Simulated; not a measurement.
Input and steps of a relaxation of cell and atoms on ZnSiP2 as one 8-atom ordering (I-42d) on the zincblende lattice (a PAW code, r2SCAN+rVV10). It starts from the PBEsol minimum.

```yaml
crystal:
  lattice:
    - [-2.6765052303, 2.6765052303, 5.2229159491]
    - [2.6765052303, -2.6765052303, 5.2229159491]
    - [2.6765052303, 2.6765052303, -5.2229159491]
  atoms:
    - { symbol: Zn, position: [0.0, 0.0, 0.0] }
    - { symbol: P, position: [0.375, 0.3895331262, 0.5145331262] }
    - { symbol: Zn, position: [0.75, 0.25, 0.5] }
    - { symbol: P, position: [0.1395331262, 0.625, 0.0145331262] }
    - { symbol: Si, position: [0.5, 0.5, 0.0] }
    - { symbol: P, position: [0.875, 0.8604668738, 0.4854668738] }
    - { symbol: Si, position: [0.25, 0.75, 0.5] }
    - { symbol: P, position: [0.6104668738, 0.125, -0.0145331262] }
kpoints:
  mp_grid: { grid: [6, 6, 6] }
hamiltonian:
  xc: r2scan
  dispersion: rvv10
scf:
  occupations: { method: fermi_dirac, width: 0.03 }
relax:
  f_tol: 0.01
  cell: {}
  max_steps: 120
```

The trajectory has 4 recorded frames, each with fractional positions and then forces in eV/Å along x, y and z. The last, and any step after a large change of cell, is solved on a basis re-selected at its cell; pressure is positive in compression.

Step 1: energy 0.0 meV/atom from step 1, largest force component 0.113 eV/Å, pressure +0.24 GPa; a = 6.450 Å, b = 6.450 Å, c = 6.450 Å, α = 130.97°, β = 130.97°, γ = 71.86°
```
Zn 0.0000 0.0000 0.0000     0.000   0.000   0.000
P  0.3750 0.3895 0.5145     0.113   0.000   0.000
Zn 0.7500 0.2500 0.5000     0.000   0.000   0.000
P  0.1395 0.6250 0.0145     0.000   0.113   0.000
Si 0.5000 0.5000 0.0000     0.000   0.000   0.000
P  0.8750 0.8605 0.4855    -0.113   0.000   0.000
Si 0.2500 0.7500 0.5000     0.000   0.000   0.000
P  0.6105 0.1250 0.9855     0.000  -0.113   0.000
```

Step 2: energy -0.3 meV/atom from step 1, largest force component 0.045 eV/Å, pressure +0.09 GPa; a = 6.453 Å, b = 6.453 Å, c = 6.453 Å, α = 130.95°, β = 130.95°, γ = 71.90°
```
Zn 0.0000 0.0000 0.0000     0.000   0.000   0.000
P  0.3750 0.3906 0.5156     0.045   0.000   0.000
Zn 0.7500 0.2500 0.5000     0.000   0.000   0.000
P  0.1406 0.6250 0.0156     0.000   0.045   0.000
Si 0.5000 0.5000 0.0000     0.000   0.000   0.000
P  0.8750 0.8594 0.4844    -0.045   0.000   0.000
Si 0.2500 0.7500 0.5000     0.000   0.000   0.000
P  0.6094 0.1250 0.9844     0.000  -0.045   0.000
```

Step 3: energy -0.3 meV/atom from step 1, largest force component 0.001 eV/Å, pressure 0.00 GPa; a = 6.452 Å, b = 6.452 Å, c = 6.452 Å, α = 130.88°, β = 130.88°, γ = 72.00°
```
Zn 0.0000 0.0000 0.0000     0.000   0.000   0.000
P  0.3750 0.3913 0.5163     0.001   0.000   0.000
Zn 0.7500 0.2500 0.5000     0.000   0.000   0.000
P  0.1413 0.6250 0.0163     0.000   0.001   0.000
Si 0.5000 0.5000 0.0000     0.000   0.000   0.000
P  0.8750 0.8587 0.4837    -0.001   0.000   0.000
Si 0.2500 0.7500 0.5000     0.000   0.000   0.000
P  0.6087 0.1250 0.9837     0.000  -0.001   0.000
```

Step 4: energy -0.3 meV/atom from step 1, largest force component 0.001 eV/Å, pressure 0.00 GPa; a = 6.452 Å, b = 6.452 Å, c = 6.452 Å, α = 130.88°, β = 130.88°, γ = 72.00°
```
Zn 0.0000 0.0000 0.0000     0.000   0.000   0.000
P  0.3750 0.3913 0.5163     0.001   0.000   0.000
Zn 0.7500 0.2500 0.5000     0.000   0.000   0.000
P  0.1413 0.6250 0.0163     0.000   0.001   0.000
Si 0.5000 0.5000 0.0000     0.000   0.000   0.000
P  0.8750 0.8587 0.4837    -0.001   0.000   0.000
Si 0.2500 0.7500 0.5000     0.000   0.000   0.000
P  0.6087 0.1250 0.9837     0.000  -0.001   0.000
```

In 3 steps the volume changed by +0.3 %; between the first SCF and the last, each on a basis chosen for its cell, the energy fell by 0.3 meV an atom. Final cell: it is tetragonal, I-42d (No. 122); conventional cell a = 5.363 Å, c = 10.439 Å, 18.77 Å³ an atom. Around Zn lie 4 P at 2.35 Å; around P lie 2 Si at 2.25 Å and 2 Zn at 2.35 Å; around Si lie 4 P at 2.25 Å.

Run as `dft run input.yaml --threads 4 --pin off --max-ram 4608MiB --backend cpu --events-out ev --progress --plain --runs-dir out`. Wall time 34 s on 4 threads of Intel(R) Xeon(R) Platinum 8488C (Sapphire Rapids), on a shared host; peak host memory 1.2 GiB.

(Calculated; spin-unpolarised; the phase may be known or hypothetical.)
